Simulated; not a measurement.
FePO4, one structure, two calculations

Cell: a refined structure from the COD, ions relaxed with PBE at fixed cell.

```
CELL_PARAMETERS angstrom
5.02100 0.00000 0.00000
-2.51050 4.34831 0.00000
0.00000 0.00000 11.22900
ATOMIC_POSITIONS crystal
Fe 0.45286 0.00000 0.33333
Fe 0.00000 0.45286 0.66667
Fe 0.54714 0.54714 0.00000
P 0.45075 0.00000 0.83333
P 0.00000 0.45075 0.16667
P 0.54925 0.54925 0.50000
O 0.41335 0.32500 0.39321
O 0.67500 0.08835 0.72655
O 0.91165 0.58665 0.05988
O 0.32500 0.41335 0.60679
O 0.08835 0.67500 0.27345
O 0.58665 0.91165 0.94012
O 0.40443 0.27018 0.87148
O 0.72982 0.13425 0.20482
O 0.86575 0.59557 0.53815
O 0.27018 0.40443 0.12852
O 0.13425 0.72982 0.79518
O 0.59557 0.86575 0.46185
```

Atom numbers follow the list; atoms alike are taken as one site, whose name carries the number of the first.

First run. Level of theory: DFT, PBE, plane waves and PAW, scalar-relativistic, collinear spin, 420 eV cutoff, Γ-centred 6×6×2 k-points, Fermi–Dirac smearing 0.02 eV. Start moments as typed (μB): 5 5 -5 0 0 0 0 0 0 0 0 0 0 0 0 0 0 0 by atom. The program fits them to the shells of the files, so those used differ somewhat.

```csv
site,atom,V_zz (10²¹ V/m²),η,m (μB)
Fe1,1,2.58,0.22,3.61
Fe3,3,2.54,0.18,-3.60
P4,4,-0.31,0.32,0.00
P6,6,-0.35,0.00,0.02
O7,7,9.44,0.24,0.15
O8,8,9.35,0.24,0.12
O13,13,9.38,0.22,-0.13
O15,15,9.35,0.24,0.15
```

Second run. The same atoms and settings, except that a Hubbard term is added (U = 4.0 eV on Fe d).

(1) Given the first result, estimate the second.

Results:

(1) 

```csv
site,atom,V_zz,η,change of V_zz,m (μB)
Fe1,1,3.03,0.32,+0.45,3.77
Fe3,3,3.02,0.29,+0.48,-3.76
P4,4,-0.32,0.04,-0.01,0.00
P6,6,-0.34,0.12,+0.01,0.02
O7,7,9.72,0.29,+0.28,0.12
O8,8,9.67,0.29,+0.32,0.10
O13,13,9.68,0.24,+0.30,-0.10
O15,15,9.66,0.25,+0.31,0.12
```

The largest change of V_zz is on Fe3, from 2.54 to 3.02. In per cent, |V_zz| changes by +17 to +19 on Fe, +3 on O (all sites that start above 0.5). Where |V_zz| stays above 0.1, η moves most on P4, from 0.32 to 0.04. The absolute magnetisation of the cell goes from 14.6 to 14.8 μB. Isomer shifts (Fe against α-Fe, from the density at the nucleus and a line fitted to measured compounds for each functional; the lines scatter by about 0.1 mm/s, so smaller changes between functionals mean little): Fe1 0.46 → 0.28 mm/s; Fe3 0.46 → 0.28 mm/s.

With these PAW files V_zz is typically within 2 to 3 % of all-electron values, but misses above 10 % occur on Fe. The magnetic order is the one that the run reached from its start moments, not necessarily the measured one.
For the first run: The program didn't check the stability of this electronic state in full, so a lower one may lie near.

Of two timed runs behind this (inputs of 18 atoms), the shorter needed 64 s of wall time and the longer 81 s, on 4 threads of Intel Xeon Platinum 8488C (Sapphire Rapids). Launch command: `dft run input.yaml --threads 4 --pin off --max-ram 10240MiB --backend cpu --events-out ev --progress --plain --runs-dir out`. The hosts were shared, and the program was a development build.
